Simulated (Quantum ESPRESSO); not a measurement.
# H on fcc sites of Ni(111), stepped through the coverage, part 3 of 10

Aim: how the results for H on fcc sites of Ni(111) change with the coverage.

Quantum ESPRESSO 7.5; plane-wave DFT, PBE, GBRV ultrasoft pseudopotentials.

So far. Step 2 (Variable-cell relaxation of the reference):  The last row is no step: it is a fresh SCF in the final cell with a new plane-wave basis, +0 meV from the row before. Step 4 (Relaxing the ions of the reference): The relaxation lowers the energy by 1 meV an atom.

### Step 5. Relaxation with pw.x, 0 ML

What the set-up leaves free in this member is relaxed.

System of this step: Ni(111), 3 layers, 1 sites a cell. The cell holds 3 atoms: 3 Ni. Cell: a = 2.487 Å, b = 2.487 Å, c = 18.052 Å, α = 90.0°, β = 90.0°, γ = 60.0°. It derives from Ni. Vacuum lies along c.

Input file m0.relax.in:

```
&control
  prefix = 'm0.relax'
  outdir = './out'
  pseudo_dir = './pseudo'
  nstep = 70
  forc_conv_thr = 0.0015
  calculation = 'relax'
/
&system
  ibrav = 0
  nat = 3
  ntyp = 1
  ecutwfc = 40
  ecutrho = 200
  occupations = 'smearing'
  smearing = 'mv'
  degauss = 0.02
  nspin = 2
  starting_magnetization(1) = 0.12
/
&electrons
  conv_thr = 1e-07
  mixing_beta = 0.3
  electron_maxstep = 120
  mixing_mode = 'local-TF'
/
&ions
/
ATOMIC_SPECIES
  Ni  58.6934  ni_pbe_v1.4.uspp.F.UPF
CELL_PARAMETERS angstrom
  2.48728422466649 0.00000000000000 0.00000000000000
  1.24364211233325 2.15405132499346 0.00000000000000
  0.00000000000000 0.00000000000000 18.05197812365314
ATOMIC_POSITIONS crystal
  Ni  0.333333333300 0.333333333300 0.387499361492
  Ni  0.666666666700 0.666666666700 0.500000000000 0 0 0
  Ni  0.000000000000 0.000000000000 0.612500638508
K_POINTS automatic
  10 10 1 0 0 0
```

On the command line:

```sh
> OMP_NUM_THREADS=1 mpirun -n 16 pw.x -nk 4 -in m0.relax.in > m0.relax.out
```

What it wrote:

```text
[banner, memory and clock lines left out]
Program PWSCF v.7.5 starts

          URL

     Message from routine setup:
     using ibrav=0 with symmetry is DISCOURAGED, use correct ibrav instead

     bravais-lattice index     =            0
     lattice parameter (alat)  =       4.7003  a.u.
     unit-cell volume          =     652.6838 (a.u.)^3
     number of atoms/cell      =            3
     number of atomic types    =            1
     number of electrons       =        54.00
     number of Kohn-Sham states=           32
     kinetic-energy cutoff     =      40.0000  Ry
     charge density cutoff     =     200.0000  Ry
     scf convergence threshold =      1.0E-07
     mixing beta               =       0.3000
     number of iterations used =            8  local-TF  mixing
     energy convergence thresh.=      1.0E-04
     force convergence thresh. =      1.5E-03
     Exchange-correlation=  SLA  PW   PBX  PBC
                           (   1   4   3   4   0   0   0)
     nstep                     =           70

     celldm(1)=   4.700286  celldm(2)=   0.000000  celldm(3)=   0.000000
     celldm(4)=   0.000000  celldm(5)=   0.000000  celldm(6)=   0.000000

     crystal axes: (cart. coord. in units of alat)
               a(1) = (   1.000000   0.000000   0.000000 )
               a(2) = (   0.500000   0.866025   0.000000 )
               a(3) = (   0.000000   0.000000   7.257706 )

     reciprocal axes: (cart. coord. in units 2 pi/alat)
               b(1) = (  1.000000 -0.577350  0.000000 )
               b(2) = (  0.000000  1.154701  0.000000 )
               b(3) = (  0.000000  0.000000  0.137785 )

     PseudoPot. # 1 for Ni read from file:
     ./pseudo/ni_pbe_v1.4.uspp.F.UPF
     Pseudo is Ultrasoft + core correction, Zval = 18.0
     Generated by new atomic code, or converted to UPF format
     Using radial grid of  865 points,  6 beta functions with:
                l(1) =   0
                l(2) =   0
                l(3) =   1
                l(4) =   1
                l(5) =   2
                l(6) =   2
     Q(r) pseudized with 10 coefficients,  rinner =    0.980   0.980   0.980
                                                       0.980   0.980

     atomic species   valence    mass     pseudopotential
     Ni               18.00    58.69340     Ni( 1.00)

     Starting magnetic structure
     atomic species   magnetization
     Ni              0.120

     12 Sym. Ops., with inversion, found ( 6 have fractional translation)

   Cartesian axes

     site n.     atom                  positions (alat units)
         1        Ni     tau(   1) = (   0.5000000   0.2886751   2.8123565  )
         2        Ni     tau(   2) = (   1.0000000   0.5773503   3.6288531  )
         3        Ni     tau(   3) = (   0.0000000   0.0000000   4.4453497  )

     number of k points=    14  Marzari-Vanderbilt smearing, width (Ry)=  0.0200
                       cart. coord. in units 2pi/alat
        k(    1) = (   0.0000000   0.0000000   0.0000000), wk =   0.0100000
        k(    2) = (   0.0000000   0.1154701   0.0000000), wk =   0.0600000
        k(    3) = (   0.0000000   0.2309401   0.0000000), wk =   0.0600000
        k(    4) = (   0.0000000   0.3464102   0.0000000), wk =   0.0600000
        k(    5) = (   0.0000000   0.4618802   0.0000000), wk =   0.0600000
        k(    6) = (   0.0000000  -0.5773503   0.0000000), wk =   0.0300000
        k(    7) = (   0.1000000   0.1732051   0.0000000), wk =   0.0600000
        k(    8) = (   0.1000000   0.2886751   0.0000000), wk =   0.1200000
        k(    9) = (   0.1000000   0.4041452   0.0000000), wk =   0.1200000
        k(   10) = (   0.1000000  -0.6350853   0.0000000), wk =   0.1200000
        k(   11) = (   0.2000000   0.3464102   0.0000000), wk =   0.0600000
        k(   12) = (   0.2000000  -0.6928203   0.0000000), wk =   0.1200000
        k(   13) = (   0.2000000  -0.5773503   0.0000000), wk =   0.0600000
        k(   14) = (   0.3000000  -0.6350853   0.0000000), wk =   0.0600000

     Dense  grid:    31209 G-vectors     FFT dimensions: (  24,  24, 160)

     Smooth grid:    22385 G-vectors     FFT dimensions: (  24,  24, 144)

     Check: negative core charge=   -0.000014
     Generating pointlists ...
     new r_m :   0.4125 (alat units)  1.9389 (a.u.) for type    1

     Initial potential from superposition of free atoms

     starting charge      48.0000, renormalised to      54.0000

     negative rho (up, down):  9.652E-04 7.584E-04
     Starting wfcs are   39 randomized atomic wfcs

     per-process dynamical memory:    15.6 Mb

     Self-consistent Calculation

     iteration #  1     ecut=    40.00 Ry     beta= 0.30
     Davidson diagonalization with overlap
     ethr =  1.00E-02,  avg # of iterations =  9.5

     negative rho (up, down):  8.164E-02 8.906E-02

     total energy              =   -1016.47232611 Ry
     estimated scf accuracy    <     597.00036706 Ry

     total magnetization       =     0.65 Bohr mag/cell
     absolute magnetization    =     0.66 Bohr mag/cell

     iteration #  2     ecut=    40.00 Ry     beta= 0.30
     Davidson diagonalization with overlap
     ethr =  1.00E-02,  avg # of iterations =  8.9

     negative rho (up, down):  5.939E-02 6.451E-02

     total energy              =   -1028.46029896 Ry
     estimated scf accuracy    <      25.39612285 Ry

     total magnetization       =     3.10 Bohr mag/cell
     absolute magnetization    =     3.35 Bohr mag/cell

     iteration #  3     ecut=    40.00 Ry     beta= 0.30
     Davidson diagonalization with overlap
     ethr =  1.00E-02,  avg # of iterations =  3.5

     negative rho (up, down):  1.771E-02 1.942E-02

     total energy              =   -1029.20541666 Ry
     estimated scf accuracy    <       3.48083762 Ry

     total magnetization       =     2.91 Bohr mag/cell
     absolute magnetization    =     3.31 Bohr mag/cell

     iteration #  4     ecut=    40.00 Ry     beta= 0.30
     Davidson diagonalization with overlap
     ethr =  6.45E-03,  avg # of iterations =  3.2

     negative rho (up, down):  6.108E-03 6.832E-03

     total energy              =   -1029.85692494 Ry
     estimated scf accuracy    <       0.59335585 Ry

     total magnetization       =     1.96 Bohr mag/cell
     absolute magnetization    =     2.43 Bohr mag/cell

     iteration #  5     ecut=    40.00 Ry     beta= 0.30
     Davidson diagonalization with overlap
     ethr =  1.10E-03,  avg # of iterations =  1.5

     negative rho (up, down):  6.592E-07 5.778E-07

     total energy              =   -1029.82687656 Ry
[...]
Davidson diagonalization with overlap
     ethr =  1.59E-11,  avg # of iterations =  1.5

     negative rho (up, down):  1.737E-04 2.288E-04

     total energy              =   -1029.73869472 Ry
     estimated scf accuracy    <          1.8E-09 Ry

     total magnetization       =     2.18 Bohr mag/cell
     absolute magnetization    =     2.54 Bohr mag/cell

     iteration # 15     ecut=    40.00 Ry     beta= 0.30
     Davidson diagonalization with overlap
     ethr =  3.40E-12,  avg # of iterations =  2.0

     negative rho (up, down):  1.739E-04 2.291E-04

     Magnetic moment per site  (integrated on atomic sphere of radius R)
     atom   1 (R=0.408)  charge= 16.5780  magn=  0.7609
     atom   2 (R=0.408)  charge= 16.6496  magn=  0.8043
     atom   3 (R=0.408)  charge= 16.5780  magn=  0.7609

     End of self-consistent calculation

 ------ SPIN UP ------------

          k = 0.0000 0.0000 0.0000 (  2829 PWs)   bands (ev):

  -101.1406-100.7918-100.7912 -61.5711 -61.4088 -61.4088 -61.1202 -61.1202
   -61.1198 -61.1198 -61.0996 -61.0839  -5.6402  -3.5500  -2.2300   0.2564
     0.2741   0.2741   0.3063   0.4885   0.4885   0.6737   0.6737   1.3914
     1.3914   1.7248   1.7645   1.7645   2.0518   2.0518   3.1260   7.1867

          k = 0.0000 0.1155 0.0000 (  2802 PWs)   bands (ev):

  -101.1384-100.7897-100.7891 -61.5682 -61.4250 -61.4127 -61.1356 -61.1353
   -61.1241 -61.1235 -61.0969 -61.0830  -5.3008  -3.2357  -1.9764   0.0024
     0.2221   0.2675   0.4004   0.5374   0.5870   0.6296   0.8120   1.1528
     1.3553   1.4108   1.5674   1.7642   2.0549   2.4970   4.0151   7.4959

          k = 0.0000 0.2309 0.0000 (  2784 PWs)   bands (ev):

  -101.1328-100.7841-100.7837 -61.5611 -61.4676 -61.4230 -61.1767 -61.1749
   -61.1342 -61.1334 -61.0904 -61.0811  -4.3424  -2.4235  -1.3773  -0.3415
    -0.1196   0.2397   0.3989   0.6180   0.6332   0.8553   0.8605   1.1043
     1.1889   1.3939   1.6657   1.7447   2.0622   3.4359   5.5763   8.4173

          k = 0.0000 0.3464 0.0000 (  2782 PWs)   bands (ev):

  -101.1258-100.7772-100.7770 -61.5527 -61.5194 -61.4358 -61.2273 -61.2227
   -61.1467 -61.1456 -61.0833 -61.0782  -3.0328  -1.7349  -1.0940  -0.6335
    -0.2786   0.1964   0.5780   0.6225   0.7458   0.8470   1.2663   1.3919
     1.6242   1.7033   1.8012   2.0769   2.0812   4.6502   7.4862   9.9208

          k = 0.0000 0.4619 0.0000 (  2802 PWs)   bands (ev):

  -101.1202-100.7717-100.7716 -61.5611 -61.5465 -61.4462 -61.2682 -61.2607
   -61.1569 -61.1556 -61.0795 -61.0743  -2.0742  -1.6406  -1.2234  -0.9489
    -0.2794   0.2373   0.5300   0.6183   1.1893   1.4332   1.7384   1.8872
     1.9965   2.1395   2.1845   2.2615   3.3063   6.0223   9.4324   9.8243

          k = 0.0000-0.5774 0.0000 (  2800 PWs)   bands (ev):

  -101.1180-100.7696-100.7695 -61.5768 -61.5445 -61.4502 -61.2838 -61.2746
   -61.1608 -61.1593 -61.0786 -61.0724  -1.8455  -1.6675  -1.2520  -1.0989
    -0.3107   0.1942   0.4893   0.7749   1.3697   1.4391   1.9509   2.0012
     2.0525   2.3051   2.3216   3.5903   4.9660   5.3740   8.9157   9.6963

          k = 0.1000 0.1732 0.0000 (  2783 PWs)   bands (ev):

  -101.1345-100.7858-100.7854 -61.5631 -61.4533 -61.4211 -61.1629 -61.1616
   -61.1320 -61.1317 -61.0922 -61.0816  -4.6489  -2.6615  -1.5323  -0.2529
     0.0356   0.1357   0.4668   0.4792   0.6508   0.7336   1.0439   1.0906
     1.1269   1.3920   1.4994   1.8657   1.9875   3.1747   5.1248   8.1116

          k = 0.1000 0.2887 0.0000 (  2784 PWs)   bands (ev):

  -101.1282-100.7796-100.7793 -61.5554 -61.4975 -61.4355 -61.2060 -61.2025
   -61.1461 -61.1454 -61.0853 -61.0794  -3.4826  -1.8419  -0.9882  -0.4701
    -0.3124   0.1724   0.2363   0.3419   0.7039   0.8664   1.0268   1.2911
     1.4719   1.6696   1.8000   1.9379   2.0810   4.2256   6.7862   9.3330

          k = 0.1000 0.4041 0.0000 (  2791 PWs)   bands (ev):

  -101.1219-100.7734-100.7733 -61.5482 -61.5413 -61.4501 -61.2489 -61.2428
   -61.1602 -61.1593 -61.0798 -61.0761  -2.2660  -1.5213  -1.0496  -0.6699
    -0.3096   0.1154   0.4347   0.5609   0.9006   0.9667   1.3456   1.4618
     1.7634   1.9623   2.0250   2.4255   3.0549   5.6877   8.8198  10.8993

          k = 0.1000-0.6351 0.0000 (  2800 PWs)   bands (ev):

  -101.1180-100.7696-100.7695 -61.5681 -61.5441 -61.4592 -61.2751 -61.2671
   -61.1689 -61.1680 -61.0779 -61.0729  -1.7285  -1.5402  -1.1615  -0.9050
    -0.3049   0.2392   0.3050   0.7227   1.1469   1.3877   1.6203   1.8551
     1.8988   2.0207   2.1615   3.7609   4.8332   6.4556   9.2011   9.8566

          k = 0.2000 0.3464 0.0000 (  2795 PWs)   bands (ev):

  -101.1226-100.7741-100.7739 -61.5487 -61.5283 -61.4573 -61.2362 -61.2307
   -61.1668 -61.1661 -61.0794 -61.0774  -2.3194  -1.3844  -0.7182  -0.6474
    -0.1394  -0.0242   0.1288   0.2452   0.7156   0.7215   1.2364   1.3526
     1.6282   1.9581   2.0091   2.5178   3.1097   5.5901   8.5496  10.8425

          k = 0.2000-0.6928 0.0000 (  2788 PWs)   bands (ev):

  -101.1180-100.7696-100.7695 -61.5496 -61.5434 -61.4780 -61.2571 -61.2505
   -61.1867 -61.1857 -61.0761 -61.0742  -1.4653  -1.2733  -0.9105  -0.5826
    -0.2334  -0.1598   0.4384   0.5357   0.7210   0.8427   1.2762   1.4810
     1.6898   1.9813   2.1335   3.8765   5.0041   7.4196  10.1687  10.7262

          k = 0.2000-0.5774 0.0000 (  2778 PWs)   bands (ev):

  -101.1162-100.7678-100.7678 -61.5570 -61.5415 -61.4865 -61.2641 -61.2575
   -61.1947 -61.1939 -61.0756 -61.0724  -1.3036  -1.2366  -0.9480  -0.6320
    -0.2872  -0.0853   0.3757   0.6317   0.8479   1.0520   1.2638   1.6800
     1.8245   1.8952   2.0535   5.6686   6.4216   7.1235   9.3718  10.5236

          k = 0.3000-0.6351 0.0000 (  2769 PWs)   bands (ev):

  -101.1156-100.7672-100.7672 -61.5405 -61.5403 -61.5092 -61.2481 -61.2429
   -61.2172 -61.2141 -61.0738 -61.0731  -1.0138  -0.9698  -0.7593  -0.6654
    -0.4650   0.0498   0.4730   0.5876   0.5993   0.6117   1.3032   1.4314
     1.7583   1.8824   2.0155   6.0902   7.4681   8.9103   9.1639  10.5047

 ------ SPIN DOWN ----------

          k = 0.0000 0.0000 0.0000 (  2829 PWs)   bands (ev):

  -100.0430 -99.7621 -99.7613 -60.5058 -60.3493 -60.3493 -60.1187 -60.1187
   -60.1180 -60.1180 -60.1089 -60.0884  -5.6846  -3.5622  -1.8849   1.0614
     1.0808   1.1142   1.1142   1.3331   1.3331   1.4927   1.4927   2.0503
     2.2239   2.2239   2.5784   2.5784   2.9607   2.9607   3.0912   7.1745

          k = 0.0000 0.1155 0.0000 (  2802 PWs)   bands (ev):

  -100.0408 -99.7599 -99.7592 -60.5026 -60.3666 -60.3535 -60.1348 -60.1344
   -60.1228 -60.1219 -60.1058 -60.0877  -5.3439  -3.2431  -1.6081   0.8353
     0.9710   1.0416   1.2583   1.3490   1.4270   1.4439   1.6394   1.7718
     2.1161   2.1795   2.3030   2.5772   2.9673   3.0768   4.2635   7.4852

          k = 0.0000 0.2309 0.0000 (  2784 PWs)   bands (ev):

  -100.0348 -99.7541 -99.7536 -60.4947 -60.4116 -60.3643 -60.1779 -60.1755
   -60.1333 -60.1322 -60.0985 -60.0864  -4.3742  -2.3885  -0.9203   0.4451
     0.5803   0.9391   1.1401   1.3050   1.5516   1.5937   1.6459   1.8838
     2.0408   2.2256   2.4721   2.5570   2.9813   3.9199   5.8093   8.4091

          k = 0.0000 0.3464 0.0000 (  2782 PWs)   bands (ev):

  -100.0275 -99.7470 -99.7466 -60.4858 -60.4662 -60.3778 -60.2310 -60.2246
   -60.1464 -60.1448 -60.0910 -60.0843  -2.9916  -1.4835  -0.4603   0.0153
     0.3767   0.9112   1.2890   1.3470   1.4207   1.4797   2.0831   2.2770
     2.4965   2.5708   2.6571   2.8195   3.0067   5.0019   7.6683   9.9161

          k = 0.0000 0.4619 0.0000 (  2802 PWs)   bands (ev):

  -100.0216 -99.7412 -99.7410 -60.5101 -60.4798 -60.3888 -60.2739 -60.2628
   -60.1570 -60.1552 -60.0873 -60.0807  -1.7780  -1.1724  -0.5487  -0.3451
     0.2886   0.9815   1.3064   1.3623   1.8244   2.2249   2.5172   2.7448
     2.9305   2.9319   3.0578   3.1273   3.6296   6.2062   9.6480  10.0634

          k = 0.0000-0.5774 0.0000 (  2800 PWs)   bands (ev):

  -100.0193 -99.7390 -99.7389 -60.5265 -60.4781 -60.3929 -60.2902 -60.2765
   -60.1611 -60.1591 -60.0866 -60.0788  -1.3721  -1.1355  -0.5690  -0.5546
[key lines of the parts left out:]
the Fermi energy is     2.8110 ev
convergence has been achieved in  15 iterations
```

It took 39 s on 16 MPI ranks of Arm Neoverse V2, shared host; peak memory 0.89 GiB.

Step by step:

```
step  energy less that of the first step (eV)  largest force (eV/Å)
   1                                   0.0000                0.2431
   2                                  -0.0019                0.1655
   3                                  -0.0036                0.1432
   4                                  -0.0056                0.0937
   5                                  -0.0070                0.0173
   6                                  -0.0070                0.0002
```

The atoms that moved most (Å):

```
atom     dx     dy      dz  length
 Ni1  0.000  0.000   0.034   0.034
 Ni3  0.000  0.000  -0.034   0.034
```

Final coordinates:

```cif
data_structure
_symmetry_space_group_name_H-M 'P 1'
_symmetry_Int_Tables_number 1
_cell_length_a 2.4873
_cell_length_b 2.4873
_cell_length_c 18.0520
_cell_angle_alpha 90.000
_cell_angle_beta 90.000
_cell_angle_gamma 60.000
_cell_volume 96.72
loop_
_atom_site_label
_atom_site_type_symbol
_atom_site_fract_x
_atom_site_fract_y
_atom_site_fract_z
_atom_site_occupancy
Ni1 Ni 0.33333 0.33333 0.38938 1
Ni2 Ni 0.66667 0.66667 0.50000 1
Ni3 Ni 0.00000 0.00000 0.61062 1
```

The relaxation lowers the energy by 2 meV an atom. On the free atoms the largest force ends at 0.000 eV/Å.

Numbers from this step:

* free energy: -14010.3087 eV
* Fermi energy: 2.812 eV
* magnetization: 2.18 μB
* absolute magnetization: 2.54 μB
* site moments: 0.7609, 0.8043, 0.7609 μB

(Part 3 of 10 ends here.)

[Logs are printed without paths, hosts, clocks, repeated set-up lines and the standing remarks that a program may print on its own settings, such as how far it seeks lower states.]

[Hosts, paths, dates, database ids (printed as entryN), source tags and the programs' standing remarks are cut or masked in the printed files.]

[Maps of the electrostatic potential energy from the unnamed code leave out the sawtooth potential of an applied field or a dipole correction, so their vacuum need not be flat; planar profiles and work functions include it.]
